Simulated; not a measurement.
The elements of this relaxed trial crystal are hidden behind letters.

```
lattice vectors (Å)
  -1.9509    1.9509    9.4983
   1.9509   -1.9509    9.4983
   1.9509    1.9509   -9.4983
fractional positions
X 0.0000 0.0000 0.0000
X 0.3520 0.3520 0.0000
X 0.6480 0.6480 0.0000
X 0.2500 0.7500 0.5000
X 0.7500 0.2500 0.5000
Z 0.9274 0.4274 0.5000
Z 0.5726 0.0726 0.5000
```

These are results of DFT PBE, scalar-relativistic, plane waves, PAW, not measurements. The final run on the 7-atom cell used 420 eV, a Γ-centred 12×12×12 mesh, 0.10 eV smearing and no spin polarisation.

* Space group: I-4m2 (No. 119)
* Conventional cell: a = 3.902 Å, c = 18.997 Å
* Volume per atom: 20.66 Å³
* Density: 2.26 g/cm³
* Energy over the elements: −0.15 eV/atom
* Gap on the 12×12×12 mesh of the 7-atom cell: 0 eV (a metal)

Energies are uncorrected and count from the elements' standard states at the same level.

Problem. X is a p-block element of period 3 and Z is a p-block element of period 3. Which elements are they?

Solution. X = Al, Z = P, so the formula is Al5P2. Density times volume gives a mean mass of 2.26 × 20.66/1.6605 = 28.1 u per atom, and this set has 28.1 u. Among the elements that the hints allow, noble gases aside, only these give it. Around Al on a site of symmetry -4m2 lie 4 P at 2.39 Å and 12 Al at 3.90–3.94 Å; Al on a site of symmetry 2mm has 2 P at 2.42 Å and 4 Al at 2.75 Å; P has 4 Al at 2.39–2.42 Å; 2 more sites not described.

An odd number of electrons in the primitive cell allows no gap without spin; a larger cell or a magnetic state could open one. The cell is a metal run without spin; a magnetic state may lie lower. A later test with randomly moved atoms came back to the same energy, though modes that don't fit the test's cell weren't probed. Another cell of the same search, in P-4m2, lies 13 meV/atom lower, so this cell isn't the stable form at this level.

Timing: 3 of the runs behind this (PBE cell relaxation; inputs of 7 atoms) took 20 to 86 s of wall time each, on one thread of Intel Xeon 6975P-C (Granite Rapids). Launch command: `dft run input.yaml --threads 1 --pin off --max-ram 2560MiB --backend cpu --events-out ev --progress --plain --runs-dir out`. The hosts were shared, and the program was a development build.
